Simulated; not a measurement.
Computed with an electronic-structure code, DFT PBE, scalar-relativistic, plane waves, PAW. Settings: cutoff 420 eV, Γ-centred meshes spaced at most about 0.3 Å⁻¹, and about 0.25 Å⁻¹ or finer for metals (2π included), Gaussian smearing. No spin polarisation.

All energies are static (0 K, no zero-point motion).

**Question.** Which of these relaxed structures of Ge2BiO2 is the lowest in energy?
A.

Space group I4/mmm (No. 139). a = 3.511 Å, b = 3.511 Å, c = 15.440 Å, α = 90.00°, β = 90.00°, γ = 90.00°
```json
{"atom": "Ge", "site": "4e", "symmetry": "4mm", "x": "0.5000", "y": "0.5000", "z": "0.1792"}
{"atom": "Bi", "site": "2a", "symmetry": "4/mmm", "x": "0.0000", "y": "0.0000", "z": "0.0000"}
{"atom": "O", "site": "4d", "symmetry": "-4m2", "x": "0.0000", "y": "0.5000", "z": "0.2500"}
```

B.

Space group P4mm (No. 99). a = 4.089 Å, b = 4.089 Å, c = 5.628 Å, α = 90.00°, β = 90.00°, γ = 90.00°
| atom | site | symmetry | x | y | z |
| --- | --- | --- | --- | --- | --- |
| Ge | 2c | 2mm. | 0.5000 | 0.0000 | 0.1054 |
| Bi | 1b | 4mm | 0.5000 | 0.5000 | 0.6169 |
| O | 2c | 2mm. | 0.5000 | 0.0000 | 0.4406 |

**Answer.** A. The other, B, lies 49 meV/atom higher. Both come from invented guesses.

Weakly bound directions are ill-defined at this level, which has no dispersion term (P4mm), and this can change margins and order among such cells. These runs have no spin–orbit coupling, which can matter for Bi. In I4/mmm, P4mm an odd number of electrons in the primitive cell allows no gap without spin; a larger cell or a magnetic state could open one. Cells relaxed within their symmetry can be saddle points. Some types were kept out of the candidates beforehand, so the set may lack a known form.
